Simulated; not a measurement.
Start of a relaxation of Mg₄Ge₃N:

Space group P-3m1 (No. 164). a = 3.700 Å, b = 3.700 Å, c = 10.950 Å, α = 90.00°, β = 90.00°, γ = 120.00°
| atom | site | symmetry | x | y | z |
| --- | --- | --- | --- | --- | --- |
| Mg | 2d | 3m. | 0.6667 | 0.3333 | 0.9000 |
| Mg | 2d | 3m. | 0.6667 | 0.3333 | 0.6300 |
| Ge | 1b | -3m. | 0.0000 | 0.0000 | 0.5000 |
| Ge | 2d | 3m. | 0.6667 | 0.3333 | 0.2350 |
| N | 1a | -3m. | 0.0000 | 0.0000 | 0.0000 |

Level of theory: DFT PBE, scalar-relativistic, plane waves, PAW. Cutoff 420 eV, Gaussian smearing, Γ-centred meshes. Cell and atoms relax first on a coarse mesh, the cell is then made exact in the group found at 0.06 to 0.08 Å, and last on a converged mesh; the steps can't lower the symmetry of their start. No spin polarisation.

A guess keeps its type if space group and coordination stay and the shape of the cell changes little (axis ratios within about 15 %, angles within 6°); the volume may change.

**Question.** Will the relaxed cell still be of the starting type?

**Answer.** It doesn't keep its type. The symmetry stays P-3m1 (No. 164). The volume per atom grows by 7.7 %, from 16.2 to 17.5 Å³. The shortest distance goes from 2.40 Å (Mg–N) to 2.12 Å (Mg–N). The ratio c/a of the conventional cell changes by a factor of 1.67. Counting neighbours within 15 % of an atom's shortest distance, the start has Ge 6, Mg 6, N 6 and the end Ge 12, Mg 3/12, N 6. In detail, at the end around Mg on its first site lie 3 N at 2.12 Å, 3 Mg at 2.78 Å and 3 Ge at 3.07 Å; around Ge on a site of symmetry -3m lie 6 Mg at 2.90 Å and 6 Ge at 3.20 Å; N has 6 Mg at 2.12 Å; 2 more sites not described.

```cif
data_structure
_symmetry_space_group_name_H-M 'P-3m1'
_symmetry_Int_Tables_number 164
_cell_length_a 3.1987
_cell_length_b 3.1987
_cell_length_c 15.7856
_cell_angle_alpha 90.000
_cell_angle_beta 90.000
_cell_angle_gamma 120.000
_cell_volume 139.87
loop_
_atom_site_label
_atom_site_type_symbol
_atom_site_symmetry_multiplicity
_atom_site_Wyckoff_symbol
_atom_site_fract_x
_atom_site_fract_y
_atom_site_fract_z
_atom_site_occupancy
Mg1 Mg 2 d 0.66667 0.33333 0.93417 1
Mg2 Mg 2 d 0.66667 0.33333 0.64145 1
Ge1 Ge 1 b 0.00000 0.00000 0.50000 1
Ge2 Ge 2 d 0.66667 0.33333 0.22083 1
N1 N 1 a 0.00000 0.00000 0.00000 1
```

The last run used a 12×12×2 mesh (in the run's order of axes) for its 8-atom cell and Gaussian smearing of 0.10 eV. A structure relaxed within its symmetry needn't be a true minimum.

In counts of neighbours, a slash parts the counts of unlike sites.

Cost: two of the runs behind this (PBE cell relaxation; inputs of 8 atoms) took 70 s of wall time each, on one thread of Intel Xeon Platinum 8488C (Sapphire Rapids). Launch command: `dft run input.yaml --threads 1 --pin off --max-ram 2560MiB --backend cpu --events-out ev --progress --plain --runs-dir out`. The hosts were shared with other jobs. The program was a development build.
